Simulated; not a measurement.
How settings move the results for LaAs

```
CELL_PARAMETERS angstrom
0.00000 3.40305 3.40305
3.40305 0.00000 3.40305
3.40305 3.40305 0.00000
ATOMIC_POSITIONS crystal
La 0.00000 0.00000 0.00000
As 0.25000 0.25000 0.25000
```

Atoms are numbered in the order listed.

The conventional cell has a = 6.806 Å, b = 6.806 Å, c = 6.806 Å, α = 90.00°, β = 90.00°, γ = 90.00°. La (atom 1) is surrounded by 4 As at 2.95 Å. As (atom 2) is surrounded by 4 La at 2.95 Å.

The structure comes from a relaxation in the same program, started in the zincblende type, and has space group F-43m. Whether it is a known phase or the ground state wasn't checked.

Spin–orbit coupling is left out, though it moves levels of the heavy atoms by tenths of an eV or more.

Level of theory: DFT, PBE, PAW with the program's default frozen-core files, scalar-relativistic.

The runs use a Γ-centred 10×10×10 k mesh, Fermi–Dirac smearing of 0.03 eV, cutoff 420 eV, no spin polarisation. One setting is then changed at a time.

```
         k mesh  free energy less the base's (meV/atom)  P (GPa)  gap on the mesh (eV)
10×10×10 (base)                                     0.0     0.04                 1.455
          3×3×3                                     8.7     0.20                 1.930
          5×5×5                                     0.5     0.06                 1.635
          8×8×8                                     0.0     0.04                 1.446
       14×14×14                                     0.0     0.04                 1.450
```

Run times: 5 timed runs behind this (inputs of 2 atoms) needed 2.5 to 28 s of wall time each (median 3.8 s), on one thread of AMD EPYC 9B14 (Zen 4) or Arm Neoverse V2. Launch command: `dft run input.yaml --threads 1 --pin off --max-ram 2048MiB --backend cpu --events-out ev --progress --plain --runs-dir out`. The hosts were shared, and the program was a development build.
